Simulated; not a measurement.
This is a relaxation of cell and atoms with a plane-wave code on an ordered 8-atom cell of Sc3InN4 on the wurtzite lattice (Cm); the level of theory is PBE. The starting cell was estimated from covalent radii.

```yaml
crystal:
  lattice:
    - [6.6353551461, -1.794863609, 0.0]
    - [6.6353551461, 1.794863609, 0.0]
    - [-2.9130637056, 0.0, 5.4929486023]
  atoms:
    - { symbol: In, position: [1.0, 1.0, 0.3333333333] }
    - { symbol: Sc, position: [0.25, 0.25, 0.9166666667] }
    - { symbol: "N", position: [0.8125, 0.8125, 0.1458333333] }
    - { symbol: "N", position: [0.0625, 0.0625, 0.7291666667] }
    - { symbol: Sc, position: [0.5, 0.5, 0.8333333333] }
    - { symbol: Sc, position: [0.75, 0.75, 0.4166666667] }
    - { symbol: "N", position: [0.3125, 0.3125, 0.6458333333] }
    - { symbol: "N", position: [0.5625, 0.5625, 0.2291666667] }
kpoints:
  mp_grid: { grid: [6, 6, 4] }
hamiltonian:
  xc: pbe
scf:
  occupations: { method: fermi_dirac, width: 0.02 }
relax:
  f_tol: 0.005
  cell: {}
output:
  write_density: true
  write_potential: true
  elf: true
  volumetric_format: npy
```

The trajectory has 14 recorded frames, each with positions in Å and forces in eV/Å. Some frames, the last among them, repeat a geometry solved again on a basis re-selected at its cell; pressure is positive in compression.

Step 1: energy 0.0 meV/atom from step 1, largest force component 1.135 eV/Å, pressure -10.65 GPa
```xyz
8
Lattice="6.6354 -1.7949 0.0000 6.6354 1.7949 0.0000 -2.9131 0.0000 5.4929" Properties=species:S:1:pos:R:3:forces:R:3 pbc="T T T"
In   12.2997    0.0000    1.8310    0.0316    0.0000    0.0636
Sc    0.6474    0.0000    5.0352    0.3842    0.0000    0.0721
N    10.3576    0.0000    0.8011   -1.1353    0.0000   -0.5882
N    -1.2947    0.0000    4.0053   -0.3159    0.0000    0.9139
Sc    4.2078    0.0000    4.5775    0.0610    0.0000   -0.0831
Sc    8.7393    0.0000    2.2887    0.3027    0.0000    0.3132
N     2.2657    0.0000    3.5475   -0.1321    0.0000   -0.0977
N     6.7972    0.0000    1.2588    0.8037    0.0000   -0.5937
```

Step 2: energy -80.2 meV/atom from step 1, largest force component 0.345 eV/Å, pressure -0.94 GPa
```xyz
8
Lattice="6.3474 -1.7640 -0.0808 6.3474 1.7640 -0.0808 -2.8536 0.0000 5.3853" Properties=species:S:1:pos:R:3:forces:R:3 pbc="T T T"
In   11.7400    0.0000    1.6406    0.2591    0.0000    0.0397
Sc    0.5914    0.0000    4.8950   -0.0916    0.0000    0.1763
N     9.8113    0.0000    0.6079   -0.2716    0.0000   -0.1380
N    -1.3135    0.0000    3.9680   -0.1538    0.0000   -0.1259
Sc    3.9820    0.0000    4.3994    0.3454    0.0000    0.3349
Sc    8.3687    0.0000    2.1652    0.0288    0.0000   -0.2356
N     2.1125    0.0000    3.4189   -0.0094    0.0000   -0.0025
N     6.5331    0.0000    1.1056   -0.1069    0.0000   -0.0487
```

Step 3: energy -87.3 meV/atom from step 1, largest force component 0.239 eV/Å, pressure +0.53 GPa
```xyz
8
Lattice="6.2433 -1.7730 -0.1514 6.2433 1.7730 -0.1514 -2.8663 0.0000 5.4055" Properties=species:S:1:pos:R:3:forces:R:3 pbc="T T T"
In   11.5431    0.0000    1.5040    0.0989    0.0000    0.1187
Sc    0.5275    0.0000    4.8831    0.1849    0.0000    0.0232
N     9.6090    0.0000    0.4753   -0.2387    0.0000   -0.0962
N    -1.3563    0.0000    3.9565   -0.0681    0.0000   -0.1377
Sc    3.9052    0.0000    4.3782    0.0559    0.0000   -0.0384
Sc    8.2199    0.0000    2.0666    0.1949    0.0000    0.1791
N     2.0427    0.0000    3.3913   -0.0619    0.0000   -0.0609
N     6.3958    0.0000    1.0315   -0.1659    0.0000    0.0120
```

Step 4: energy -91.1 meV/atom from step 1, largest force component 0.259 eV/Å, pressure +0.50 GPa
```xyz
8
Lattice="6.1688 -1.7841 -0.2194 6.1688 1.7841 -0.2194 -2.8899 0.0000 5.4426" Properties=species:S:1:pos:R:3:forces:R:3 pbc="T T T"
In   11.3841    0.0000    1.3838    0.0529    0.0000    0.1117
Sc    0.5014    0.0000    4.8908    0.0265    0.0000   -0.0516
N     9.4191    0.0000    0.3424    0.0720    0.0000    0.0754
N    -1.3825    0.0000    3.9675   -0.0924    0.0000   -0.2590
Sc    3.8500    0.0000    4.3574    0.0846    0.0000   -0.0412
Sc    8.1120    0.0000    1.9972    0.1167    0.0000    0.1206
N     1.9857    0.0000    3.3702   -0.0056    0.0000   -0.0442
N     6.2830    0.0000    0.9566   -0.2550    0.0000    0.0882
```

Question: How does the relaxation go on, and where does it end?

Answer:
Step 5: energy -96.6 meV/atom from step 1, largest force component 0.227 eV/Å, pressure +0.55 GPa
```xyz
8
Lattice="6.0100 -1.8046 -0.3273 6.0100 1.8046 -0.3273 -2.9095 0.0000 5.5099" Properties=species:S:1:pos:R:3:forces:R:3 pbc="T T T"
In   11.0623    0.0000    1.2080    0.2271    0.0000    0.0288
Sc    0.4410    0.0000    4.9059    0.0626    0.0000   -0.0751
N     9.1034    0.0000    0.1443   -0.0343    0.0000    0.0073
N    -1.4439    0.0000    3.9700   -0.0806    0.0000   -0.1154
Sc    3.7306    0.0000    4.3358    0.0764    0.0000    0.0537
Sc    7.9011    0.0000    1.8856   -0.0264    0.0000    0.1125
N     1.8771    0.0000    3.3365   -0.0697    0.0000   -0.0347
N     6.0483    0.0000    0.8482   -0.1547    0.0000    0.0226
```

Step 6: energy -107.1 meV/atom from step 1, largest force component 0.367 eV/Å, pressure +0.27 GPa
```xyz
8
Lattice="5.8117 -1.8359 -0.5345 5.8117 1.8359 -0.5345 -2.9939 0.0000 5.6122" Properties=species:S:1:pos:R:3:forces:R:3 pbc="T T T"
In   10.6821    0.0000    0.8471    0.2817    0.0000    0.0088
Sc    0.3151    0.0000    4.9136    0.2348    0.0000    0.1458
N     8.6906    0.0000   -0.1953   -0.0522    0.0000   -0.1768
N    -1.5640    0.0000    3.9661   -0.3672    0.0000    0.0446
Sc    3.5387    0.0000    4.2366    0.2208    0.0000    0.2613
Sc    7.5974    0.0000    1.6571    0.2180    0.0000    0.0292
N     1.6780    0.0000    3.2693   -0.3178    0.0000   -0.1500
N     5.7378    0.0000    0.6144   -0.2181    0.0000   -0.1628
```

Step 7: energy -111.3 meV/atom from step 1, largest force component 0.700 eV/Å, pressure +1.63 GPa
```xyz
8
Lattice="5.5875 -1.8669 -0.7260 5.5875 1.8669 -0.7260 -3.0540 0.0000 5.7321" Properties=species:S:1:pos:R:3:forces:R:3 pbc="T T T"
In   10.2562    0.0000    0.5502    0.6139    0.0000    0.0211
Sc    0.2096    0.0000    4.9438    0.3671    0.0000    0.2051
N     8.2711    0.0000   -0.5252    0.4486    0.0000    0.1377
N    -1.6873    0.0000    3.9979   -0.5836    0.0000    0.1358
Sc    3.3230    0.0000    4.1849   -0.2099    0.0000   -0.0857
Sc    7.2825    0.0000    1.4336    0.3160    0.0000    0.2520
N     1.4645    0.0000    3.1988   -0.6998    0.0000   -0.2656
N     5.3947    0.0000    0.4068   -0.2522    0.0000   -0.4004
```

Step 8: energy -134.0 meV/atom from step 1, largest force component 0.114 eV/Å, pressure +0.12 GPa
```xyz
8
Lattice="5.5868 -1.8633 -0.7050 5.5868 1.8633 -0.7050 -3.0363 0.0000 5.7278" Properties=species:S:1:pos:R:3:forces:R:3 pbc="T T T"
In   10.4018    0.0000    0.6482    0.0391    0.0000   -0.0266
Sc    0.2640    0.0000    5.0266    0.0116    0.0000    0.0361
N     8.2923    0.0000   -0.4918    0.0884    0.0000    0.0100
N    -1.7797    0.0000    3.9785   -0.0702    0.0000    0.1145
Sc    3.3160    0.0000    4.1950   -0.0198    0.0000    0.0293
Sc    7.3690    0.0000    1.4628   -0.0198    0.0000   -0.0063
N     1.3678    0.0000    3.1724   -0.0621    0.0000   -0.0635
N     5.3520    0.0000    0.3592    0.0328    0.0000   -0.0933
```

Step 9: energy -134.4 meV/atom from step 1, largest force component 0.011 eV/Å, pressure +0.03 GPa
```xyz
8
Lattice="5.5818 -1.8669 -0.7081 5.5818 1.8669 -0.7081 -3.0367 0.0000 5.7257" Properties=species:S:1:pos:R:3:forces:R:3 pbc="T T T"
In   10.3966    0.0000    0.6429    0.0083    0.0000   -0.0069
Sc    0.2635    0.0000    5.0284    0.0079    0.0000    0.0033
N     8.2968    0.0000   -0.4937   -0.0019    0.0000   -0.0096
N    -1.7893    0.0000    3.9879    0.0001    0.0000   -0.0031
Sc    3.3096    0.0000    4.1901   -0.0097    0.0000    0.0074
Sc    7.3608    0.0000    1.4555   -0.0112    0.0000    0.0080
N     1.3526    0.0000    3.1601    0.0098    0.0000   -0.0083
N     5.3488    0.0000    0.3447   -0.0034    0.0000    0.0095
```

Step 10: energy -134.4 meV/atom from step 1, largest force component 0.011 eV/Å, pressure -0.01 GPa
```xyz
8
Lattice="5.5829 -1.8670 -0.7066 5.5829 1.8670 -0.7066 -3.0360 0.0000 5.7248" Properties=species:S:1:pos:R:3:forces:R:3 pbc="T T T"
In   10.3998    0.0000    0.6451   -0.0055    0.0000    0.0063
Sc    0.2654    0.0000    5.0284   -0.0107    0.0000    0.0017
N     8.2979    0.0000   -0.4926    0.0048    0.0000   -0.0001
N    -1.7888    0.0000    3.9869    0.0001    0.0000    0.0000
Sc    3.3109    0.0000    4.1914    0.0081    0.0000   -0.0084
Sc    7.3623    0.0000    1.4579    0.0081    0.0000    0.0001
N     1.3550    0.0000    3.1599   -0.0040    0.0000   -0.0012
N     5.3496    0.0000    0.3472   -0.0008    0.0000    0.0016
```

Step 11: energy -134.4 meV/atom from step 1, largest force component 0.001 eV/Å, pressure 0.00 GPa
```xyz
8
Lattice="5.5828 -1.8669 -0.7067 5.5828 1.8669 -0.7067 -3.0360 0.0000 5.7249" Properties=species:S:1:pos:R:3:forces:R:3 pbc="T T T"
In   10.3994    0.0000    0.6452   -0.0002    0.0000    0.0004
Sc    0.2649    0.0000    5.0285   -0.0008    0.0000    0.0000
N     8.2980    0.0000   -0.4928    0.0003    0.0000   -0.0003
N    -1.7889    0.0000    3.9870    0.0000    0.0000   -0.0001
Sc    3.3109    0.0000    4.1911    0.0003    0.0000   -0.0005
Sc    7.3624    0.0000    1.4576    0.0005    0.0000    0.0005
N     1.3546    0.0000    3.1598    0.0000    0.0000   -0.0004
N     5.3495    0.0000    0.3470    0.0000    0.0000    0.0003
```

Step 12: energy -134.7 meV/atom from step 1, largest force component 0.001 eV/Å, pressure 0.00 GPa
```xyz
8
Lattice="5.5828 -1.8669 -0.7067 5.5828 1.8669 -0.7067 -3.0360 0.0000 5.7249" Properties=species:S:1:pos:R:3:forces:R:3 pbc="T T T"
In   10.3994    0.0000    0.6452   -0.0002    0.0000    0.0003
Sc    0.2649    0.0000    5.0285   -0.0008    0.0000    0.0000
N     8.2980    0.0000   -0.4928   -0.0003    0.0000   -0.0007
N    -1.7889    0.0000    3.9870   -0.0003    0.0000    0.0006
Sc    3.3109    0.0000    4.1911    0.0001    0.0000   -0.0002
Sc    7.3624    0.0000    1.4576    0.0004    0.0000    0.0005
N     1.3546    0.0000    3.1598    0.0007    0.0000   -0.0001
N     5.3495    0.0000    0.3470    0.0004    0.0000   -0.0005
```

Step 13: energy -134.8 meV/atom from step 1, largest force component 0.004 eV/Å, pressure 0.00 GPa
```xyz
8
Lattice="5.5763 -1.8693 -0.7122 5.5763 1.8693 -0.7122 -3.0377 0.0000 5.7279" Properties=species:S:1:pos:R:3:forces:R:3 pbc="T T T"
In   10.3856    0.0000    0.6347    0.0004    0.0000    0.0001
Sc    0.2596    0.0000    5.0285   -0.0004    0.0000    0.0008
N     8.2890    0.0000   -0.5007    0.0003    0.0000    0.0001
N    -1.7910    0.0000    3.9896    0.0000    0.0000    0.0008
Sc    3.3027    0.0000    4.1878   -0.0017    0.0000    0.0016
Sc    7.3515    0.0000    1.4507   -0.0006    0.0000    0.0011
N     1.3490    0.0000    3.1578    0.0001    0.0000   -0.0004
N     5.3423    0.0000    0.3418    0.0021    0.0000   -0.0041
```

Step 14: energy -134.8 meV/atom from step 1, largest force component 0.004 eV/Å, pressure 0.00 GPa
```xyz
8
Lattice="5.5763 -1.8693 -0.7122 5.5763 1.8693 -0.7122 -3.0377 0.0000 5.7279" Properties=species:S:1:pos:R:3:forces:R:3 pbc="T T T"
In   10.3856    0.0000    0.6347    0.0004    0.0000    0.0000
Sc    0.2596    0.0000    5.0285   -0.0004    0.0000    0.0008
N     8.2890    0.0000   -0.5007    0.0003    0.0000    0.0001
N    -1.7910    0.0000    3.9896    0.0000    0.0000    0.0008
Sc    3.3027    0.0000    4.1878   -0.0017    0.0000    0.0016
Sc    7.3515    0.0000    1.4507   -0.0006    0.0000    0.0011
N     1.3490    0.0000    3.1578    0.0001    0.0000   -0.0004
N     5.3423    0.0000    0.3418    0.0021    0.0000   -0.0040
```

The walk took 12 steps, besides SCFs solved again on a fresh basis, and changed the volume by -14.9 %. The last SCF, on a fresh basis, lies 135 meV an atom below the first. Final cell: space group Imm2 (No. 44), orthorhombic; a = 3.739 Å, b = 9.186 Å, c = 6.484 Å in the conventional setting, 13.92 Å³ an atom. In is surrounded by 5 N at 2.19–2.38 Å; Sc is surrounded by 5 N at 2.16–2.30 Å; N is surrounded by 4 Sc at 2.16–2.21 Å and 1 In at 2.38 Å; N is surrounded by 4 Sc at 2.13–2.30 Å and 1 In at 2.19 Å; Sc is surrounded by 5 N at 2.13–2.21 Å; N is surrounded by 3 Sc at 2.13–2.29 Å and 2 In at 2.19 Å.

Command: `dft run input.yaml --threads 4 --pin off --max-ram 6451MiB --backend cpu --events-out ev --progress --plain --runs-dir out`. Wall time 64 s on 4 threads of Arm Neoverse V2, with other jobs on the host; peak host memory 0.6 GiB.

Spin-unpolarised throughout. Whether this structure exists isn't addressed.
